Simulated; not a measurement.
# BaF2 (fluorite type): independent-particle optics, part 2 of 3

How does BaF2 (fluorite type) absorb light if electrons and holes don't interact? The runs, in order: HSE06 for the gap; optics with PBE on 6×6×6; optics with r2SCAN on 6×6×6; optics with PBE and scissors to the HSE06 gap on 6×6×6; optics with PBE with spin-orbit coupling on 4×4×4.

Plane waves, PAW; no local fields, no excitons; no spin-orbit coupling unless a run is so named. Earlier steps stand in the parts before.

## (4) Optics, r2SCAN

File input.yaml:

```yaml
crystal:
  lattice:
    - [0.0, 3.0971637718, 3.0971637718]
    - [3.0971637718, 0.0, 3.0971637718]
    - [3.0971637718, 3.0971637718, 0.0]
  atoms:
    - { symbol: Ba, position: [0.0, 0.0, 0.0] }
    - { symbol: F, position: [0.25, 0.25, 0.25] }
    - { symbol: F, position: [0.75, 0.75, 0.75] }
kpoints:
  mp_grid: { grid: [6, 6, 6] }
hamiltonian:
  xc: r2scan
scf:
  occupations: { method: fixed }
output:
  optics:
    e_range: [0, 24]
    de: 0.05
    sigma: 0.1
    bands: { spectra_wanted_up_to: 24 }
```

The run is started by

```sh
$ dft run input.yaml --threads 4 --pin off --max-ram 3686MiB --backend cpu --events-out ev --progress --plain --runs-dir out
```

Output:

```text
Warning: RAYON_NUM_THREADS=4 ignored (pool sized by the plan → 4); use --threads N
Engine: dft, aarch64-unknown-linux-gnu
Pseudopotentials: kind: paw
Pseudopotential: Ba, paw, valence charge 10, recommended cutoff 500 eV (meta_gga), Ba.paw
Pseudopotential: F, paw, valence charge 7, recommended cutoff 500 eV (meta_gga), F.paw
Functional definition: r2SCAN
  parameter k0 = 0.174
  parameter k1 = 0.065
  parameter a1 = 4.9479
  exchange = r2scan_x(k0 = k0, k1 = k1, a1 = a1)
  correlation = r2scan_c
Crystal: 3 atoms, lattice volume = 59.419 Å³
Basis set: ecut = 500 eV, 1459 PW (Γ), exchange–correlation on 128×128×128 points (64 copies of the dense FFT grid, shifted against one another)
Bands: 16, of which v1, the nominal top of the filled ones, is band 12 counted from 1 (11 counted from 0)
Symmetry: 48 space group operations
Space group: Fm-3m (ITA 225), of the structure as read, at distance tolerance 3.9e-5 Å
k-points: 16 of 216
Non-local potential: Ba, projectors of the file, l = 0: 3, l = 1: 2, l = 2: 2, l = 3: 2
Non-local potential: F, projectors of the file, l = 0: 2, l = 1: 2, l = 2: 1
PAW form: soft (Blöchl's): semilocal exchange-correlation on the pseudo side does not see the compensation charge
PAW frozen core: Ba, regenerated for the run's functional (the file was generated under x = pbe(κ = 0.804, μ = 0.2195149727645171), c = pbe(β = 0.06672455060314922))
PAW frozen core: F, regenerated for the run's functional (the file was generated under x = pbe(κ = 0.804, μ = 0.2195149727645171), c = pbe(β = 0.06672455060314922))
PAW one-centre angular grid: Ba, 302 points (default); XC on 160 Gauss nodes
PAW one-centre angular grid: F, 302 points (default); XC on 160 Gauss nodes
Initial density: superposition of atomic densities (neutral atoms: chi_scale 0, normalization atom), corrected by the library's trained network
Initial wavefunctions: pseudopotential atomic-orbital guess
Functional: x = r2scan, c = r2scan; τ floored in thin density (d = 2e-4 eV/Å³)
SCF iter   1: F=—  HF=-7590.636924 eV  |F-HF|=—  |Δ(HF+E_count)|=         —  Δρ=9.02e-3  dr2=5.16e-2  dr2_τ=6.28e-2  ethr=1.77e-3  ⟨swp⟩=5.0  Hψ=1351  notcnv=0  defer=23
preconditioner: auto → none  [insulator: Δε(μ)=7.777 eV  Ē_g=17.909 eV  n_scr=14 (ndim 8)  ℏωp=23.6 eV  f_vac=0.125  ε∞_Penn≈2.7]
SCF iter   2: F=—  HF=-7590.724048 eV  |F-HF|=—  |Δ(HF+E_count)|=   8.71e-2  Δρ=6.53e-3  dr2=9.38e-3  dr2_τ=2.26e-3  ethr=2.15e-4  ⟨swp⟩=2.9  Hψ=643  notcnv=0  defer=28
SCF iter   3: F=—  HF=-7590.721772 eV  |F-HF|=—  |Δ(HF+E_count)|=   2.28e-3  Δρ=1.66e-3  dr2=7.18e-4  dr2_τ=1.56e-4  ethr=3.91e-5  ⟨swp⟩=2.5  Hψ=472  notcnv=0  defer=29
SCF iter   4: F=—  HF=-7590.721717 eV  |F-HF|=—  |Δ(HF+E_count)|=   5.51e-5  Δρ=3.51e-4  dr2=2.12e-5  dr2_τ=5.69e-6  ethr=2.99e-6  ⟨swp⟩=2.7  Hψ=449  notcnv=0  defer=28
SCF iter   5: F=—  HF=-7590.721728 eV  |F-HF|=—  |Δ(HF+E_count)|=   1.06e-5  Δρ=2.92e-5  dr2=2.82e-7  dr2_τ=4.30e-8  ethr=8.84e-8  ⟨swp⟩=2.0  Hψ=448  notcnv=0  defer=27
SCF iter   6: F=—  HF=-7590.721730 eV  |F-HF|=—  |Δ(HF+E_count)|=   2.51e-6  Δρ=3.16e-6  dr2=3.16e-9  dr2_τ=4.40e-10  ethr=1.17e-9  ⟨swp⟩=2.9  Hψ=505  notcnv=0  defer=13
SCF iter   7: F=—  HF=-7590.721730 eV  |F-HF|=—  |Δ(HF+E_count)|=  5.31e-10  Δρ=6.38e-7  dr2=1.91e-10  dr2_τ=1.44e-11  ethr=1.32e-11  ⟨swp⟩=2.2  Hψ=414  notcnv=0  defer=13
SCF iter   8: F=-7590.721730 eV  HF=-7590.721730 eV  |F-HF|=6.37e-12  |Δ(HF+E_count)|=  1.09e-11  Δρ=9.62e-8  dr2=4.41e-12  dr2_τ=2.37e-13  ethr=1.00e-12  ⟨swp⟩=5.5  Hψ=1443  notcnv=0
SCF 1 converged in 8 iterations: F = -7590.721730 eV  dr2 = 4.41e-12
NSCF: frozen V_eff on 16 k-points
Optics k sum: 0 of 16 k-points
[...]
NSCF: frozen V_eff on 1 k-points
NSCF: frozen V_eff on 1 k-points
output.optics: what the bands over the 45 summed would add to eps1, eps2 and the energy-loss function is held between a lower and an upper bound (8 Lanczos steps). eps1, eps2 and their loss function (loss_summed_bands) are given on every row as the summed bands alone make them. Along an axis, on a row where the two bounds hold the loss function to about 1 % of the greater of itself and 0.5 % of |1/eps|, its cell (loss_completed) is given, with the completed eps1 and eps2 that it is formed of (a cell that is left empty reads nan in the table and null in the record). The two bounds hold it so along every axis on all 481 rows up to 24.000 eV. The run works to bound the rows up to 24.000 eV and no higher ones: a peak of the loss function over that energy may be left empty with no warning. To have the run work for it, set output.optics.bands.spectra_wanted_up_to to a higher energy. perfect_screening_sum, loss_f_sum_n_eff and, beside carriers, perfect_screening_limit are those of loss_summed_bands: over the bounded function the two sums would run over rows that are not all bounded, and lack what the bands left out lay past the top of the energy grid. Bounded is said of the bands left out alone, which are those that the basis at basis.ecutwfc holds: it says nothing of that cutoff, of the k-point mesh, of what the sum inside its cells errs by (eps2_relative_error), of the factors of all_electron_strengths, nor of how far the SCF is converged. The bands left out are taken at the k-points, and what their mean over the points' cells stands off that by is in neither bound: the run's estimate of it, which the test of a row counts in, is 0.06 % of |eps| at the most among the values given; where the mean stood off by over 0.5 % the points' spread read 0.1 to 3 times that
SCF converged after 8 iterations
Free energy (F): -7590.721730 eV
Harris-Foulkes:  -7590.721730 eV  (|F-HF|=6.37e-12)
Internal energy: -7590.721730 eV  (E = F + TS)
E sigma→0 (E₀):  -7590.721730 eV
Fermi energy:    2.611810 eV
--- Per-component energies (eV) ---
  E_band       = -119.401607
  E_kinetic    = 587.075166
  E_local      = -1551.533946  (includes V_loc(G=0)·N_el)
  E_nonlocal   = 201.015546
  E_hartree    = 588.264286
  E_xc         = -317.997343
  E_vxc        = -383.570589  (∫ρ·V_xc dr)
  E_paw        = -5657.273203  (= ΣΔE_a)
  E_vpaw       = -173.607785  (= ΣTr[D̂ρ^β])
  E_aug_tail   = 0.002082  (compensation charges beyond the density's cutoff)
  E_vtau       = 24.689269  (kinetic-family band-sum trace: ∫τ·v_τ [+ j·A + Jᵃ·Aᵃ] dr)
  E_ewald      = -1440.281951
  E_core_change = 0.007633  (= ΣΔE_core)
  E_smearing   = -0.000000  (= −TS)
  E_closure    = 0.000000  (closes the sum)
  Σ components = -7590.721730   (vs F -7590.721730, Δ=0.00e0)
--- Band table (eV; the first three rows and the last of 16) ---
  k-point 0: bands = ["-20.8913", "-17.4596", "-17.2960", "-5.2446", "-5.2446", "-5.2446", "1.1651", "1.1651", "1.1651", "2.5331", "2.5331", "2.5331", "10.0492", "12.6234", "12.6234", "14.9789"]
  k-point 1: bands = ["-20.8276", "-17.4850", "-17.3715", "-5.2956", "-5.2876", "-5.2876", "1.2748", "1.2748", "1.4387", "2.3680", "2.5033", "2.5033", "10.6278", "12.5836", "12.5836", "14.6260"]
  k-point 2: bands = ["-20.6896", "-17.5962", "-17.4731", "-5.3836", "-5.3703", "-5.3703", "1.4767", "1.4767", "1.9791", "2.1148", "2.4649", "2.4649", "11.6892", "12.5562", "12.5562", "13.7371"]
  k-point 15: bands = ["-20.5120", "-17.7112", "-17.6209", "-5.6646", "-5.5104", "-5.2275", "1.3491", "2.1375", "2.2829", "2.3035", "2.3132", "2.4288", "10.5809", "12.9485", "13.3883", "14.0975"]
```

It took 15 s on 4 threads of Arm Neoverse N1, shared host; peak memory 0.71 GiB.

optics.tsv begins:

```
# eps_inf(xx yy zz) = 2.378978 2.378978 2.378978
# eps_inf_bands = all
# eps_inf_summed_bands(xx yy zz) = 2.323984 2.323984 2.323984
# eps_inf_completed(xx yy zz) = 2.378978 2.378978 2.378978
# eps2_relative_error = 0.0023
# eps_inf_relative_error = 0.0041
# f_sum_n_eff(xx yy zz) = 16.007607 16.007607 16.007607 of n_electrons = 24.000000
# n_bands = 45
# n_bands_set_by = photon_energy
# valid_up_to_ev = 33.809326
# least_direct_gap_ev = 7.516181e0 at k(fractional) = 0.000000 0.000000 0.000000, k_point = 0, channel = 0, bands = 11 12 (counted from 0)
```

The dielectric function from optics.tsv (isotropic), one row in 21 (narrow peaks fall between the rows):

```tsv
E (eV)	ε₂ xx	ε₁ xx
7.30	0.00	3.15
8.35	0.69	3.68
9.40	1.61	3.01
10.45	3.51	4.83
11.50	3.07	0.71
12.55	2.09	3.04
13.60	2.09	1.57
14.65	0.88	0.90
15.70	0.94	2.27
16.75	1.47	1.07
17.80	2.48	3.69
18.85	2.72	-0.05
19.90	0.67	0.62
20.95	1.82	-1.53
22.00	1.66	-0.19
23.05	0.81	0.02
```

Tallest peaks of ε₂: 4.7 at 10.70 eV, 4.7 at 18.55 eV, 6.0 at 20.55 eV.

## (5) Optics, PBE + 1.94 eV scissors

The scissors of 1.936 eV comes from the difference of HSE06 and PBE direct gaps in separate runs.

input.yaml, as its differences from that of step 4:

```diff
@@ -12,3 +12,3 @@
 hamiltonian:
-  xc: r2scan
+  xc: pbe
 scf:
@@ -21 +21,2 @@
     bands: { spectra_wanted_up_to: 24 }
+    scissors: 1.936
```

The run is started by

```sh
$ dft run input.yaml --threads 4 --pin off --max-ram 3686MiB --backend cpu --events-out ev --progress --plain --runs-dir out
```

Output:

```text
Warning: RAYON_NUM_THREADS=4 ignored (pool sized by the plan → 4); use --threads N
[... 9 set-up lines as earlier in the session ...]
Crystal: 3 atoms, lattice volume = 59.419 Å³
Basis set: ecut = 420 eV, 1211 PW (Γ)
Bands: 16, of which v1, the nominal top of the filled ones, is band 12 counted from 1 (11 counted from 0)
[... 2 set-up lines as earlier in the session ...]
k-points: 16 of 216
[... 8 set-up lines as earlier in the session ...]
SCF iter   1: F=—  HF=-7572.402111 eV  |F-HF|=—  |Δ(HF+E_count)|=         —  Δρ=6.26e-4  dr2=1.92e-4  ethr=1.77e-3  ⟨swp⟩=4.9  Hψ=1336  notcnv=0  defer=24
preconditioner: auto → none  [insulator: Δε(μ)=6.856 eV  Ē_g=16.752 eV  n_scr=14 (ndim 8)  ℏωp=23.6 eV  f_vac=0.138  ε∞_Penn≈3.0]
SCF iter   2: F=—  HF=-7572.402664 eV  |F-HF|=—  |Δ(HF+E_count)|=   5.53e-4  Δρ=9.26e-4  dr2=3.48e-4  ethr=8.01e-7  ⟨swp⟩=2.2  Hψ=619  notcnv=0  defer=28
SCF iter   3: F=—  HF=-7572.402623 eV  |F-HF|=—  |Δ(HF+E_count)|=   4.05e-5  Δρ=2.52e-4  dr2=2.64e-5  ethr=8.01e-7  ⟨swp⟩=2.0  Hψ=366  notcnv=0  defer=25
SCF iter   4: F=—  HF=-7572.402699 eV  |F-HF|=—  |Δ(HF+E_count)|=   7.54e-5  Δρ=1.50e-4  dr2=1.18e-5  ethr=1.10e-7  ⟨swp⟩=2.4  Hψ=462  notcnv=0  defer=27
SCF iter   5: F=—  HF=-7572.402698 eV  |F-HF|=—  |Δ(HF+E_count)|=   1.10e-6  Δρ=6.41e-5  dr2=2.00e-6  ethr=4.91e-8  ⟨swp⟩=2.6  Hψ=346  notcnv=0  defer=14
SCF iter   6: F=—  HF=-7572.402696 eV  |F-HF|=—  |Δ(HF+E_count)|=   1.96e-6  Δρ=2.57e-5  dr2=3.46e-7  ethr=8.33e-9  ⟨swp⟩=2.4  Hψ=333  notcnv=0  defer=10
SCF iter   7: F=—  HF=-7572.402696 eV  |F-HF|=—  |Δ(HF+E_count)|=   8.66e-8  Δρ=6.91e-6  dr2=2.59e-8  ethr=1.44e-9  ⟨swp⟩=2.0  Hψ=352  notcnv=0  defer=10
SCF iter   8: F=—  HF=-7572.402696 eV  |F-HF|=—  |Δ(HF+E_count)|=   7.23e-9  Δρ=1.37e-6  dr2=1.02e-9  ethr=1.08e-10  ⟨swp⟩=2.0  Hψ=351  notcnv=0  defer=10
SCF iter   9: F=—  HF=-7572.402696 eV  |F-HF|=—  |Δ(HF+E_count)|=  3.09e-10  Δρ=2.14e-7  dr2=2.32e-11  ethr=4.23e-12  ⟨swp⟩=2.0  Hψ=357  notcnv=0  defer=10
SCF iter  10: F=-7572.402696 eV  HF=-7572.402696 eV  |F-HF|=9.09e-13  |Δ(HF+E_count)|=  5.46e-12  Δρ=6.26e-9  dr2=1.33e-14  ethr=1.00e-12  ⟨swp⟩=6.4  Hψ=1335  notcnv=0
SCF 1 converged in 10 iterations: F = -7572.402696 eV  dr2 = 1.33e-14
NSCF: frozen V_eff on 16 k-points
Optics k sum: 0 of 16 k-points
[...]
NSCF: frozen V_eff on 1 k-points
NSCF: frozen V_eff on 1 k-points
output.optics: what the bands over the 42 summed would add to eps1, eps2 and the energy-loss function is held between a lower and an upper bound (8 Lanczos steps). eps1, eps2 and their loss function (loss_summed_bands) are given on every row as the summed bands alone make them. Along an axis, on a row where the two bounds hold the loss function to about 1 % of the greater of itself and 0.5 % of |1/eps|, its cell (loss_completed) is given, with the completed eps1 and eps2 that it is formed of (a cell that is left empty reads nan in the table and null in the record). The two bounds hold it so along every axis on all 481 rows up to 24.000 eV. The run works to bound the rows up to 24.000 eV and no higher ones: a peak of the loss function over that energy may be left empty with no warning. To have the run work for it, set output.optics.bands.spectra_wanted_up_to to a higher energy. perfect_screening_sum, loss_f_sum_n_eff and, beside carriers, perfect_screening_limit are those of loss_summed_bands: over the bounded function the two sums would run over rows that are not all bounded, and lack what the bands left out lay past the top of the energy grid. Bounded is said of the bands left out alone, which are those that the basis at basis.ecutwfc holds: it says nothing of that cutoff, of the k-point mesh, of what the sum inside its cells errs by (eps2_relative_error), of the factors of all_electron_strengths, nor of how far the SCF is converged. The bands left out are taken at the k-points, and what their mean over the points' cells stands off that by is in neither bound: the run's estimate of it, which the test of a row counts in, is 0.06 % of |eps| at the most among the values given; where the mean stood off by over 0.5 % the points' spread read 0.1 to 3 times that
SCF converged after 10 iterations
Free energy (F): -7572.402696 eV
Harris-Foulkes:  -7572.402696 eV  (|F-HF|=9.09e-13)
Internal energy: -7572.402696 eV  (E = F + TS)
E sigma→0 (E₀):  -7572.402696 eV
Fermi energy:    3.134166 eV
--- Per-component energies (eV) ---
  E_band       = -100.956503
  E_kinetic    = 583.914957
  E_local      = -1548.104077  (includes V_loc(G=0)·N_el)
  E_nonlocal   = 203.540964
  E_hartree    = 585.289279
  E_xc         = -330.155190
  E_vxc        = -343.277974  (∫ρ·V_xc dr)
  E_paw        = -5626.610815  (= ΣΔE_a)
  E_vpaw       = -167.613065  (= ΣTr[D̂ρ^β])
  E_aug_tail   = 0.004139  (compensation charges beyond the density's cutoff)
  E_ewald      = -1440.281951
  E_smearing   = -0.000000  (= −TS)
  E_closure    = 0.000000  (closes the sum)
  Σ components = -7572.402696   (vs F -7572.402696, Δ=0.00e0)
--- Band table (eV; the first three rows and the last of 16) ---
  k-point 0: bands = ["-19.8152", "-15.7811", "-15.7101", "-4.6467", "-4.6467", "-4.6467", "1.6705", "1.6705", "1.6705", "3.0573", "3.0573", "3.0573", "9.9976", "12.4362", "12.4362", "14.6358"]
  k-point 1: bands = ["-19.7628", "-15.8097", "-15.7726", "-4.6959", "-4.6891", "-4.6891", "1.7817", "1.7817", "1.9467", "2.8846", "3.0254", "3.0254", "10.5924", "12.4094", "12.4094", "14.2939"]
  k-point 2: bands = ["-19.6516", "-15.9416", "-15.8299", "-4.7801", "-4.7704", "-4.7704", "1.9860", "1.9860", "2.4950", "2.6207", "2.9835", "2.9835", "11.6697", "12.4047", "12.4047", "13.5370"]
  k-point 15: bands = ["-19.5131", "-16.0475", "-15.9508", "-5.0604", "-4.9066", "-4.6254", "1.8475", "2.6451", "2.8013", "2.8164", "2.8345", "2.9560", "10.6611", "12.6398", "13.2268", "13.7767"]
```

Wall time 8.1 s (4 threads of Arm Neoverse N1, shared host); peak memory 0.62 GiB.

optics.tsv begins:

```
# eps_inf(xx yy zz) = 2.328567 2.328567 2.328567
# eps_inf_bands = all
# eps_inf_summed_bands(xx yy zz) = 2.265009 2.265009 2.265009
# eps_inf_completed(xx yy zz) = 2.328567 2.328567 2.328567
# eps2_relative_error = 0.0019
# eps_inf_relative_error = 0.0040
# f_sum_n_eff(xx yy zz) = 14.838429 14.838429 14.838429 of n_electrons = 24.000000
# n_bands = 42
# n_bands_set_by = photon_energy
# valid_up_to_ev = 32.456485
# least_direct_gap_ev = 6.940274e0 at k(fractional) = 0.000000 0.000000 0.000000, k_point = 0, channel = 0, bands = 11 12 (counted from 0)
```

The dielectric function from optics.tsv (isotropic), one row in 7 (narrow peaks fall between the rows):

```csv
E (eV),ε₂ xx,ε₁ xx
8.65,0.00,3.25
9.00,0.18,3.55
9.35,0.35,3.67
9.70,0.63,3.87
10.05,0.97,3.86
10.40,1.06,3.86
10.75,1.59,4.73
11.10,1.24,4.34
11.45,3.50,5.09
11.80,5.22,3.01
12.15,3.40,2.06
12.50,3.54,1.16
12.85,2.36,0.47
13.20,1.72,0.64
13.55,1.51,2.58
13.90,3.05,0.47
14.25,1.39,1.05
14.60,2.48,1.29
14.95,1.87,0.19
15.30,1.36,0.52
15.65,0.80,0.62
16.00,0.56,1.09
16.35,0.50,1.51
16.70,0.41,1.85
17.05,0.86,2.54
17.40,1.57,2.82
17.75,2.19,1.81
18.10,1.63,1.21
18.45,0.63,1.89
18.80,1.32,3.78
19.15,3.59,3.84
19.50,4.84,1.65
19.85,3.07,-0.28
20.20,3.86,0.20
20.55,1.59,-0.93
20.90,0.76,0.32
21.25,1.93,3.09
21.60,5.22,-1.44
21.95,1.73,-1.48
22.30,1.20,-0.43
22.65,1.43,-0.36
23.00,1.38,-0.64
23.35,0.99,-0.43
23.70,0.84,-0.20
```

Tallest peaks of ε₂: 5.2 at 11.80 eV, 5.0 at 19.60 eV, 5.8 at 21.55 eV.

(Continued in part 3 of 3.)
